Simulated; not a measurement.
input.yaml

```yaml
crystal:
  lattice:
    - [-1.9981116741, 1.9981116741, 1.9981116741]
    - [1.9981116741, -1.9981116741, 1.9981116741]
    - [1.9981116741, 1.9981116741, -1.9981116741]
  atoms:
    - { symbol: Eu, position: [0.0, 0.0, 0.0], spin: 6.925 }
hamiltonian:
  xc: lda
  pseudopotentials:
    kind: paw
    paw:
      Eu: "pseudopotentials/Eu.paw"
basis:
  ecutwfc: 420
  fft_grid_basis: typed
kpoints:
  mp_grid: { grid: [14, 14, 14], shift: [0, 0, 0] }
magnetization:
  spin_polarized: true
scf:
  occupations: { method: fermi_dirac, width: 0.05 }
output:
  stress: true
```

Output

```
Warning: the record states the generating functional pbe (its physics header spells it `PBE`), which answers neither for hamiltonian.xc's functional nor for the lda family's — results may be inconsistent (PPs are generated against a specific XC)
Engine: dft, aarch64-unknown-linux-gnu
Pseudopotentials: kind: paw
Pseudopotential: Eu, paw, valence charge 17, recommended cutoff 420 eV (normal) 
Functional definition: SPW92
  exchange = slater_x
  correlation = pw_c
Crystal: 1 atoms, lattice volume = 31.909 Å³
Basis set: ecut = 420 eV, 627 PW (Γ)
Bands: 16, of which v1, the nominal top of the filled ones, is band 9 counted from 1 (8 counted from 0)
Symmetry: 48 space group operations
Space group: Im-3m (ITA 229), of the structure as read, at distance tolerance 3.2e-5 Å
Magnetic group: BNS 229.140 (UNI 1642), of the structure as read, at distance tolerance 3.2e-5 Å
k-points: 104 of 2744
Non-local potential: Eu, projectors of the file, l = 0: 3, l = 1: 2, l = 2: 2, l = 3: 3
PAW form: soft (Blöchl's): semilocal exchange-correlation on the pseudo side does not see the compensation charge
PAW frozen core: Eu, regenerated for the run's functional, and the local potential with it (the file was generated under x = pbe(κ = 0.804, μ = 0.2195149727645171), c = pbe(β = 0.06672455060314922))
PAW one-centre angular grid: Eu, 590 points (default); XC on 64 Gauss nodes
Initial density: superposition of atomic densities (chi_scale 0.1, normalization cell)
Starting moments: Σ|m| = 6.925 μB on 1 of 1 site
Initial wavefunctions: pseudopotential atomic-orbital guess
Functional: x = slater, c = lda
iter 1 solved again at ethr=4.02e-4 eV; its pass at ethr=3.10e-3 eV (dr2=6.83e-2 eV) is discarded
SCF iter   1: F=—  HF=-8565.135638 eV  |F-HF|=—  |Δ(HF+E_count)|=         —  Δρ=3.76e-2 (↑3.76e-2 ↓2.16e-2)  dr2=6.90e-2  dr2_m=2.47e-1  M=7.006 μB ∫|m|=7.006 μB  β_m=0.30  ethr=4.02e-4  ⟨swp⟩=1.0  Hψ=19730  notcnv=0
Mixer restart at iter 1: flushing history
spin=Collinear: Kerker preconditioning applied to the charge; magnetization (m = ρ↑ − ρ↓) channel mixes plain (no charge-response kernel on spin).
SCF iter   2: F=—  HF=-8565.256248 eV  |F-HF|=—  |Δ(HF+E_count)|=   1.21e-1  Δρ=2.46e-2 (↑2.46e-2 ↓1.53e-2)  dr2=2.28e-2  dr2_m=1.12e-1  M=7.005 μB ∫|m|=7.005 μB  β_m=0.50  ethr=4.02e-4  ⟨swp⟩=3.0  Hψ=6896  notcnv=0
SCF iter   3: F=—  HF=-8565.444254 eV  |F-HF|=—  |Δ(HF+E_count)|=   1.88e-1  Δρ=1.47e-2 (↑1.47e-2 ↓4.01e-3)  dr2=3.12e-2  dr2_m=2.39e-2  M=7.041 μB ∫|m|=7.041 μB  β_m=0.70  ethr=1.34e-4  ⟨swp⟩=2.5  Hψ=7744  notcnv=0
SCF iter   4: F=—  HF=-8565.571199 eV  |F-HF|=—  |Δ(HF+E_count)|=   1.27e-1  Δρ=8.70e-3 (↑8.70e-3 ↓1.80e-3)  dr2=2.91e-2  dr2_m=4.25e-3  M=7.088 μB ∫|m|=7.088 μB  β_m=0.85  ethr=1.34e-4  ⟨swp⟩=2.8  Hψ=7541  notcnv=0
SCF iter   5: F=—  HF=-8565.627094 eV  |F-HF|=—  |Δ(HF+E_count)|=   5.59e-2  Δρ=9.07e-4 (↑8.76e-4 ↓9.07e-4)  dr2=1.16e-3  dr2_m=3.13e-5  M=7.151 μB ∫|m|=7.151 μB  β_m=0.92  ethr=1.34e-4  ⟨swp⟩=3.3  Hψ=8987  notcnv=0
SCF iter   6: F=—  HF=-8565.627067 eV  |F-HF|=—  |Δ(HF+E_count)|=   2.70e-5  Δρ=1.03e-3 (↑1.03e-3 ↓2.63e-4)  dr2=3.88e-4  dr2_m=8.85e-5  M=7.145 μB ∫|m|=7.145 μB  β_m=0.96  ethr=6.83e-6  ⟨swp⟩=2.0  Hψ=6734  notcnv=0
SCF iter   7: F=—  HF=-8565.627422 eV  |F-HF|=—  |Δ(HF+E_count)|=   3.55e-4  Δρ=1.80e-4 (↑1.80e-4 ↓4.59e-5)  dr2=1.14e-5  dr2_m=2.35e-6  M=7.149 μB ∫|m|=7.149 μB  β_m=0.98  ethr=2.28e-6  ⟨swp⟩=2.0  Hψ=6186  notcnv=0
SCF iter   8: F=—  HF=-8565.627438 eV  |F-HF|=—  |Δ(HF+E_count)|=   1.57e-5  Δρ=7.15e-5 (↑7.15e-5 ↓1.23e-5)  dr2=1.31e-6  dr2_m=4.07e-7  M=7.151 μB ∫|m|=7.151 μB  β_m=0.99  ethr=6.72e-8  ⟨swp⟩=2.5  Hψ=5460  notcnv=0
SCF iter   9: F=—  HF=-8565.627441 eV  |F-HF|=—  |Δ(HF+E_count)|=   3.33e-6  Δρ=1.79e-5 (↑1.79e-5 ↓2.67e-6)  dr2=8.64e-8  dr2_m=2.30e-8  M=7.150 μB ∫|m|=7.150 μB  β_m=1.00  ethr=7.68e-9  ⟨swp⟩=2.0  Hψ=5117  notcnv=0
SCF iter  10: F=—  HF=-8565.627441 eV  |F-HF|=—  |Δ(HF+E_count)|=   1.50e-7  Δρ=3.50e-6 (↑3.50e-6 ↓3.89e-7)  dr2=3.25e-9  dr2_m=9.14e-10  M=7.150 μB ∫|m|=7.150 μB  β_m=1.00  ethr=5.08e-10  ⟨swp⟩=2.2  Hψ=5248  notcnv=0
SCF iter  11: F=-8565.627441 eV  HF=-8565.627441 eV  |F-HF|=2.91e-11  |Δ(HF+E_count)|=   5.26e-9  Δρ=2.68e-7 (↑2.68e-7 ↓1.11e-7)  dr2=2.81e-11  dr2_m=3.85e-12  M=7.150 μB ∫|m|=7.150 μB  ethr=1.91e-11  ⟨swp⟩=1.7  Hψ=9731  notcnv=0
SCF 1 converged in 11 iterations: F = -8565.627441 eV  dr2 = 2.81e-11
SCF converged after 11 iterations
Magnetization: 7.1502 μB (12.0751 up, 4.9249 down)
Absolute magnetization: 7.1502 μB (∫|ρ↑−ρ↓|, with the PAW one-centre terms)
Spin contamination: 0.0059 ħ² per cell (⟨S²⟩ above its minimum at these occupations)
Per-site moments (μB) at R_I (Å): [(6.899486915778178, 1.4275927622293039)]
Free energy (F): -8565.627441 eV
Harris-Foulkes:  -8565.627441 eV  (|F-HF|=2.91e-11)
Internal energy: -8565.616268 eV  (E = F + TS)
E sigma→0 (E₀):  -8565.621855 eV
Entropy (-TS):   -0.011173 eV (-11.173 meV/atom)
Fermi energy:    12.204693 eV
--- Per-component energies (eV) ---
  E_band       = 8.014223
  E_kinetic    = 356.294628
  E_local      = -1883.097009  (includes V_loc(G=0)·N_el)
  E_nonlocal   = 473.566167
  E_hartree    = 744.335142
  E_xc         = -177.517150
  E_vxc        = -204.836628  (∫ρ·V_xc dr)
  E_paw        = -6185.461235  (= ΣΔE_a)
  E_vpaw       = -222.583427  (= ΣTr[D̂ρ^β])
  E_aug_tail   = -0.000000  (compensation charges beyond the density's cutoff)
  E_ewald      = -1894.871700
  E_core_change = 1.134888  (= ΣΔE_core)
  E_smearing   = -0.011173  (= −TS)
  E_closure    = 0.000000  (closes the sum)
  Σ components = -8565.627441   (vs F -8565.627441, Δ=0.00e0)
--- Stress (GPa, compression-positive) ---
        1.808572      -0.000000       0.000000
        0.000000       1.808572       0.000000
       -0.000000       0.000000       1.808572
  P = ⅓ Tr σ = 1.8086 GPa (18.086 kbar)
```

The f occupation was not exhaustively searched.

Cost: the run behind this took 5.2 s on 4 threads (processor not recorded). The program was a development build.
